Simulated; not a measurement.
Theory: DFT PBE, scalar-relativistic, plane waves, PAW. Settings: cutoff 420 eV, Γ-centred meshes spaced at most about 0.3 Å⁻¹, and about 0.25 Å⁻¹ or finer for metals (2π included), Gaussian smearing. No spin polarisation.

Each guess is relaxed in cell and atoms at zero pressure, on a coarse mesh first where it starts far from rest and then on a converged one. The steps can't lower the symmetry of the start, but it can rise. Energies are static (0 K, no zero-point motion).

Two unrelaxed guesses for BeTe5:

A.

```
Be Te
1.0
     6.28896    0.00000    0.00000
    -3.14448    5.44640    0.00000
     0.00000    0.00000    5.75480
Be Te
1 5
Direct
  0.00000 0.00000 0.50000
  0.50000 0.00000 0.50000
  0.00000 0.50000 0.50000
  0.50000 0.50000 0.50000
  0.33333 0.66667 0.01750
  0.66667 0.33333 0.98250
```

B.

```
Be Te
1.0
     3.55971    0.00000    0.00000
     0.00000    3.55971    0.00000
     0.00000    0.00000   15.07881
Be Te
1 5
Direct
  0.50000 0.50000 0.00000
  0.50000 0.50000 0.33448
  0.50000 0.50000 0.66552
  0.00000 0.00000 0.17599
  0.00000 0.00000 0.82401
  0.00000 0.00000 0.50000
```

Problem. Do they relax into the same structure? If not, which is lower?

Solution. No. B ends lower, by 203 meV/atom. A: P-3m1 at 32.9 Å³/atom → P-3m1 at 39.9 Å³/atom; B: P4/mmm at 31.8 Å³/atom → P4/mmm at 26.3 Å³/atom. Counting Te atoms around Be (those within 1.25 times the shortest such distance or 1.15 times the sum of covalent radii, 1.27 where that leaves under three; the shortest distance is added where it exceeds 1.18 times the sum of covalent radii), the end of A has Be 6 from 3.2 Å and the end of B has Be 8 from 2.9 Å. The end of A holds Te–Te nets (shortest 3.02 Å); the end of B holds Te–Te pairs (shortest 2.83 Å). End of A. Conventional cell: a = 6.364 Å, c = 6.827 Å. Around Be lie 6 Te at 3.18 Å; Te on a site of symmetry 2/m is surrounded by 6 Te at 3.02–3.18 Å and 2 Be at 3.18 Å; Te on a site of symmetry 3m is surrounded by 3 Te at 3.02 Å. End of B. Conventional cell: a = 3.534 Å, c = 12.615 Å. Be has 8 Te at 2.87 Å, 4 Be at 3.53 Å and 2 Te at 4.20 Å; Te on a site of symmetry 4mm is surrounded by 4 Te at 3.27 Å, 4 Te at 3.53 Å, 4 Te at 3.74 Å, 1 Be at 4.20 Å and 1 Te at 4.22 Å; Te on a second site of symmetry 4mm is surrounded by 1 Te at 2.83 Å, 4 Be at 2.87 Å, 4 Te at 3.53 Å and 4 Te at 3.74 Å; 1 more site not described.

Ends held by symmetry can be saddle points. Neither end is the lowest form computed: that has space group P-62m (No. 189) and lies 143 meV/atom below the better end. Even the lowest of the cells shown lies +0.40 eV/atom against the elements. Weakly bound directions are ill-defined at this level, which has no dispersion term (P4/mmm, P-3m1), and this can change margins and order among such cells. Spin–orbit coupling, which can matter for Te, is left out. Some candidate types were left out of the draw beforehand, so a known form may be missing.
